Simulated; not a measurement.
input.yaml

```yaml
crystal:
  lattice:
    - [-4.8851352783, 4.8705526907, 2.645516279]
    - [4.8705526907, -4.8851352783, 2.645516279]
    - [4.9202467305, 4.9202467305, -2.6722243149]
  atoms:
    - { symbol: Cs, position: [0.9997080691, 0.0002919309, 0.0] }
    - { symbol: Cs, position: [0.7502919309, 0.2497080691, 0.5] }
hamiltonian:
  xc: rpbe
  pseudopotentials:
    kind: paw
    paw:
      Cs: "pseudopotentials/Cs.paw"
basis:
  ecutwfc: 420
  fft_grid_basis: typed
kpoints:
  mp_grid: { grid: [8, 8, 5], shift: [0, 0, 0] }
magnetization:
  spin_polarized: false
scf:
  occupations: { method: fermi_dirac, width: 0.1 }
  lower_state_search: "off"
output:
  stress: true
  write_density: true
  write_potential: true
  elf: true
  volumetric_format: npy
```

and its output:

```
Engine: dft, x86_64-unknown-linux-gnu
Pseudopotentials: kind: paw
Pseudopotential: Cs, paw, valence charge 9, recommended cutoff 420 eV (normal) 
Functional definition: RPBE
  parameter kappa = 0.804
  parameter beta = 0.06672455060314922
  exchange = rpbe_x(kappa = kappa, mu = beta*pi^2/3)
  correlation = pbe_c(beta = beta)
Crystal: 2 atoms, lattice volume = 253.591 Å³
Basis set: ecut = 420 eV, 4955 PW (Γ)
Bands: 13, of which v1, the nominal top of the filled ones, is band 9 counted from 1 (8 counted from 0)
Symmetry: 4 space group operations
Space group: C2/c (ITA 15), of the structure as read, at distance tolerance 6.3e-5 Å
k-points: 93 of 320
Non-local potential: Cs, projectors of the file, l = 0: 3, l = 1: 2, l = 2: 2, l = 3: 2
PAW form: soft (Blöchl's): semilocal exchange-correlation on the pseudo side does not see the compensation charge
PAW frozen core: Cs, regenerated for the run's functional, and the local potential with it (the file was generated under x = pbe(κ = 0.804, μ = 0.2195149727645171), c = pbe(β = 0.06672455060314922))
PAW one-centre angular grid: Cs, 194 points (default); XC on 64 Gauss nodes
Initial density: superposition of atomic densities (neutral atoms: chi_scale 0, normalization atom), corrected by the library's trained network
Initial wavefunctions: pseudopotential atomic-orbital guess
Functional: x = rpbe, c = pbe(β = 0.06672455060314922)
SCF iter   1: F=—  HF=-11360.766703 eV  |F-HF|=—  |Δ(HF+E_count)|=         —  Δρ=9.75e-4  dr2=2.57e-3  ethr=1.77e-3  ⟨swp⟩=6.4  Hψ=8044  notcnv=0
SCF iter   2: F=—  HF=-11360.769048 eV  |F-HF|=—  |Δ(HF+E_count)|=   2.34e-3  Δρ=5.90e-4  dr2=1.27e-3  ethr=1.43e-5  ⟨swp⟩=2.7  Hψ=2865  notcnv=0
SCF iter   3: F=—  HF=-11360.770511 eV  |F-HF|=—  |Δ(HF+E_count)|=   1.46e-3  Δρ=1.40e-4  dr2=2.00e-4  ethr=7.05e-6  ⟨swp⟩=2.9  Hψ=2162  notcnv=0
SCF iter   4: F=—  HF=-11360.770638 eV  |F-HF|=—  |Δ(HF+E_count)|=   1.27e-4  Δρ=7.22e-5  dr2=2.78e-5  ethr=1.11e-6  ⟨swp⟩=2.0  Hψ=1378  notcnv=0
SCF iter   5: F=—  HF=-11360.770699 eV  |F-HF|=—  |Δ(HF+E_count)|=   6.03e-5  Δρ=1.60e-5  dr2=2.40e-6  ethr=1.55e-7  ⟨swp⟩=2.8  Hψ=2177  notcnv=0
SCF iter   6: F=—  HF=-11360.770699 eV  |F-HF|=—  |Δ(HF+E_count)|=   1.25e-7  Δρ=6.05e-6  dr2=1.95e-7  ethr=1.34e-8  ⟨swp⟩=2.8  Hψ=2100  notcnv=0
SCF iter   7: F=-11360.770699 eV  HF=-11360.770699 eV  |F-HF|=3.23e-8  |Δ(HF+E_count)|=   4.13e-7  Δρ=2.08e-6  dr2=3.66e-8  ethr=5.56e-10  ⟨swp⟩=11.8  Hψ=10508  notcnv=0
SCF 1 converged in 7 iterations: F = -11360.770699 eV  dr2 = 3.66e-8
SCF converged after 7 iterations
Free energy (F): -11360.770699 eV
Harris-Foulkes:  -11360.770699 eV  (|F-HF|=3.23e-8)
Internal energy: -11360.689586 eV  (E = F + TS)
E sigma→0 (E₀):  -11360.730142 eV
Entropy (-TS):   -0.081114 eV (-40.557 meV/atom)
Fermi energy:    1.977969 eV
--- Per-component energies (eV) ---
  E_band       = -192.165851
  E_kinetic    = 281.678432
  E_local      = -835.687175  (includes V_loc(G=0)·N_el)
  E_nonlocal   = 59.315851
  E_hartree    = 295.987946
  E_xc         = -346.904919
  E_vxc        = -249.066995  (∫ρ·V_xc dr)
  E_paw        = -10151.385021  (= ΣΔE_a)
  E_vpaw       = -40.380422  (= ΣTr[D̂ρ^β])
  E_aug_tail   = -0.000003  (compensation charges beyond the density's cutoff)
  E_ewald      = -663.589299
  E_core_change = -0.105398  (= ΣΔE_core)
  E_smearing   = -0.081114  (= −TS)
  E_closure    = 0.000000  (closes the sum)
  Σ components = -11360.770699   (vs F -11360.770699, Δ=0.00e0)
--- Stress (GPa, compression-positive) ---
        0.138816       0.009781      -0.001618
        0.009781       0.138816      -0.001618
       -0.001618      -0.001618       0.140119
  P = ⅓ Tr σ = 0.1393 GPa (1.393 kbar)
--- Band table (eV; the first three rows and the last of 93) ---
  k-point 0: bands = ["-22.0800", "-22.0689", "-8.9615", "-8.9596", "-8.8475", "-8.8457", "-8.8438", "-8.8436", "0.4120", "2.4210", "3.1483", "3.6042", "3.9589"]
  k-point 1: bands = ["-22.0790", "-22.0699", "-8.9517", "-8.9502", "-8.8644", "-8.8564", "-8.8445", "-8.8380", "0.5764", "2.3145", "2.9851", "3.6214", "3.8233"]
  k-point 2: bands = ["-22.0762", "-22.0727", "-8.9252", "-8.9246", "-8.8932", "-8.8882", "-8.8413", "-8.8380", "1.0412", "1.7092", "3.2437", "3.5889", "3.7013"]
  k-point 92: bands = ["-22.0744", "-22.0744", "-8.9759", "-8.9757", "-8.8487", "-8.8484", "-8.8329", "-8.8328", "1.7889", "1.7911", "2.5310", "2.5324", "3.9302"]
```

Command:

```sh
dft run input.yaml --threads 2 --pin off --max-ram 5120MiB --backend cpu --events-out ev --progress --plain --runs-dir out
```

On 2 threads of Intel(R) Xeon(R) Platinum 8559C (Emerald Rapids) (shared host) this took about 9.5 s of wall time and 18 s of CPU time.
